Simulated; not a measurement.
These are results of an electronic-structure code, DFT PBE, scalar-relativistic, plane waves, PAW, not measurements. Each cell gets a short relaxation within its symmetry: 420 eV, a coarse mesh through Γ, smearing of 0.2 eV, at most 16 steps to 0.08 eV/Å and 0.8 GPa. No spin polarisation. Energies are free energies per atom, good to about 0.1 eV/atom between metallic cells, end volumes are rough, and groups of ends are read at 0.1 Å.

Two trial cells of Zr3TiB4, not yet relaxed:

Cell 1.

```
CELL_PARAMETERS angstrom
3.09533 -4.29001 0.00000
3.09533 4.29001 0.00000
0.00000 0.00000 3.04021
ATOMIC_POSITIONS crystal
Zr 0.50000 0.00000 0.00000
Zr 0.50000 0.50000 0.50000
Zr 0.00000 0.50000 0.00000
Ti 0.00000 0.00000 0.50000
B 0.77827 0.77827 0.00000
B 0.78090 0.21910 0.50000
B 0.22173 0.22173 0.00000
B 0.21910 0.78090 0.50000
```

Cell 2.

```
CELL_PARAMETERS angstrom
2.98650 0.00000 0.00000
-1.49325 2.58638 0.00000
0.00000 0.00000 10.98790
ATOMIC_POSITIONS crystal
Zr 0.00000 0.00000 0.50000
Zr 0.00000 0.00000 0.25286
Zr 0.00000 0.00000 0.74714
Ti 0.00000 0.00000 0.00000
B 0.33333 0.66667 0.87392
B 0.33333 0.66667 0.37643
B 0.66667 0.33333 0.12608
B 0.66667 0.33333 0.62357
```

Problem. Which is lower as given, and which after relaxing?

Solution. As given, cell 1 is lower by 0.27 eV/atom. Relaxed, cell 1 is lower by 0.40 eV/atom, so the order holds. Cell 1 goes from Cmmm at 10.1 Å³/atom to Cmmm at 14.0 Å³/atom and gains 0.98 eV/atom. Cell 2 goes from P-3m1 at 10.6 Å³/atom to P-3m1 at 14.6 Å³/atom and gains 0.85 eV/atom. The closest pair in cell 1 goes from Ti–B at 1.88 Å to Ti–B at 2.34 Å. The closest pair in cell 2 goes from Zr–B at 2.19 Å to Ti–B at 2.36 Å. At the end: counting B atoms around Ti and Zr (those within 1.25 times the shortest such distance or 1.15 times the sum of covalent radii, 1.27 where that leaves under three), cell 1 and cell 2 both have Zr 6, Ti 6.

Run times: of two of the runs behind this (PBE cell relaxation; inputs of 8 atoms), the shorter took 14 s of wall time and the longer 15 s, on one thread of Intel Xeon 6975P-C (Granite Rapids). Launch command: `dft run input.yaml --threads 1 --pin off --max-ram 2560MiB --backend cpu --events-out ev --progress --plain --runs-dir out`. The hosts were shared, and the program was a development build.
